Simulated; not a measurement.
**Kick test of a cell of Nd2H3**

It was reached by relaxing an invented guess, and it needn't be the stable form of this composition.

The calculation used DFT PBE, scalar-relativistic, plane waves, PAW, and for the lanthanide a 4f-in-core norm-conserving potential. Plane waves to 660 eV, a k mesh through Γ of 12×12×10 on the computed 5-atom cell and Gaussian smearing (0.10 eV); no spin polarisation.

The cell below (5 atoms, space group P-6m2 (No. 187)) is relaxed within its symmetry.

```
Nd H
1.0
     4.95808    0.00000    0.00000
    -2.47904    4.29382    0.00000
     0.00000    0.00000    3.97773
Nd H
2 3
Direct
  0.33333 0.66667 0.50000
  0.66667 0.33333 0.00000
  0.82083 0.17917 0.50000
  0.82083 0.64166 0.50000
  0.35834 0.17917 0.50000
```

For the test a repeat of it with 10 atoms (edges 3.98, 4.96, 8.59 Å) was strained at random (σ = 1.5 % a component), the atoms were moved at random (σ = 0.10 Å), and all was relaxed again on a coarse 6×4×4 mesh (in the run’s order of axes) with 0.20 eV smearing, with no symmetry imposed.

**Question.** Is the structure stable against such a distortion?

**Answer.** It returns, within 1 meV/atom of the unmoved cell on that mesh and with the same symmetry when read at 0.1 Å (Amm2 at 0.01 Å, so small strains and shifts remain). No instability shows in this cell; modes of other wave vectors, which need another repeat, aren't tested. Another cell of Nd2H3 relaxed alike, in P-4m2, lies 185 meV/atom lower, so this cell isn't the stable form at this level.

The lanthanide is trivalent by construction, without f bands, f moments or other valences.

Wall times, where recorded: PBE single point (10 atoms), 32 s; PBE cell relaxation (3 runs, 5 to 10 atoms), 1.9 to 5.7 min each. They ran on one thread of Arm Neoverse V1. Launch command: `dft run input.yaml --threads 1 --pin off --max-ram 2560MiB --backend cpu --events-out ev --progress --plain --runs-dir out`. The times give a sense of scale, and aren't a controlled comparison. The hosts were shared, and the program was a development build.
